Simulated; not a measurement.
**Cs$_{2}$SnBr$_{6}$, a known structure type with other elements, at an estimated volume**

```yaml
crystal:
  lattice:
    - [0.00000, 5.41023, 5.41023]
    - [5.41023, 0.00000, 5.41023]
    - [5.41023, 5.41023, 0.00000]
  atoms:
    - { symbol: Sn, position: [0.00000, 0.00000, 0.00000] }
    - { symbol: Cs, position: [0.25000, 0.25000, 0.25000] }
    - { symbol: Cs, position: [0.75000, 0.75000, 0.75000] }
    - { symbol: Br, position: [0.76500, 0.23500, 0.23500] }
    - { symbol: Br, position: [0.23500, 0.76500, 0.23500] }
    - { symbol: Br, position: [0.23500, 0.76500, 0.76500] }
    - { symbol: Br, position: [0.76500, 0.23500, 0.76500] }
    - { symbol: Br, position: [0.23500, 0.23500, 0.76500] }
    - { symbol: Br, position: [0.76500, 0.76500, 0.23500] }
```

The numbers come from plane-wave PAW DFT: PBE, no spin polarisation, 420 eV, 4×4×4 Γ-centred k points, fermi-dirac occupations (width 0.0243 eV). Nothing was relaxed.

Q: What is the band gap?

A: The gap is 1.95 eV, direct at the points sampled.

Q: Describe some of the short contacts.

A: Sn–Br at 2.54 Å: least valence density 0.48 e/Å³ and ELF 0.44 there. Cs–Br at 3.83 Å: least valence density 0.05 e/Å³ and ELF 0.04 there, a closed-shell (ionic or weak) contact. Both are smooth PAW fields, read partly inside the augmentation spheres.

Q: Which orbitals make up the band edges?

A: Within 0.7 eV of the edges, the states project mainly on Br p (98 %) below the gap and on Br p (54 %) and Sn s (36 %) above it.

Q: What is the formation energy?

A: -1.22 eV an atom against the elements' usual phases (free molecules for gases, crystals otherwise, with no correction for O₂ or N₂), so it is bound against them; other compounds may still compete. Relaxing would lower it.

Q: What does the stress say?

A: The pressure is 3.8 GPa (compression positive), so with the atoms held at these fractions the cell would first expand; the forces are large, so a full relaxation may end otherwise.

Origin: a known structure type with other elements, at an estimated volume, so it need not be a known compound. Caveats: no spin-orbit coupling, which can shift this gap by tenths of an eV.

The run behind this (9 atoms in its input) took 76 s of wall time on one thread (processor not recorded). The program was a development build.
